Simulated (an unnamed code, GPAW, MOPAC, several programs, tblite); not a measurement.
# Many methods on one cell: ZnF2 (1T monolayer)

A free-standing 1T monolayer of ZnF2, relaxed with r2SCAN in the unnamed code, was computed with several methods. In-plane lattice: a = 3.117 Å, b = 3.117 Å, γ = 120.0°; thickness between the outer nuclei 1.93 Å. Around Zn lie 6 F at 2.04 Å; around F lie 3 Zn at 2.04 Å. These are computed values for a spin-unpolarised cell that may be hypothetical; none is a measurement.

```xyz
3
Lattice="3.1170 0.0000 0.0000 -1.5585 2.6994 0.0000 0.0000 0.0000 27.7026" Properties=species:S:1:pos:R:3 pbc="T T F"
Zn    0.0000    0.0000    9.0000
F     0.0000    1.7996    9.9674
F     1.5585    0.8998    8.0326
```
Two periodic directions, a and b.

Gaps and times are for a single point on this cell. Times are rough, from shared hosts (Arm Neoverse V1), and each method has its own mesh and cell size. PM6 (MOPAC), PM7 (MOPAC), GFN1-xTB (tblite), GFN2-xTB (tblite) treat a cluster of cells at its zone centre, which samples few k points: where these miss a band edge, the gap comes out too large for that reason alone. Gaps from k meshes are read at a limited set of points (mesh, symmetry points, PBE's band edges), so each method's own least gap may be somewhat smaller. xTB and the PM methods were fitted mostly to molecules, and can miss a solid's gap by electronvolts. Minimal bases can be far off for gaps. GLLB-SC's gap includes the derivative discontinuity. d marks a direct gap, i an indirect one (no mark: not told apart).

```csv
method,kind,gap (eV),atoms computed,processor time
PM7 (MOPAC),semi-empirical,6.04,48,-
PM6 (MOPAC),semi-empirical,5.94,48,-
GFN1-xTB (tblite),tight binding,3.13,48,-
GFN2-xTB (tblite),tight binding,6.41,48,-
light PBE (260 eV and a coarse mesh),light plane-wave,4.78 d,3,2 s
PBE/single zeta (GPAW),small basis,4.39 d,3,-
PBE,semilocal,4.66 d,3,6.4 s
r2SCAN,semilocal,5.41 d,3,20 s
GLLB-SC (GPAW),model potential,8.28,3,-
```

Against r2SCAN (5.41 eV) and with closed or daggered gaps left aside, the nearest gap at the points sampled is that of PM6 (MOPAC) (+0.53 eV) and the farthest that of GLLB-SC (GPAW) (+2.87 eV). r2SCAN is only a yardstick of convenience: semilocal gaps usually lie below measured ones, which GLLB-SC and hybrids aim to mend.
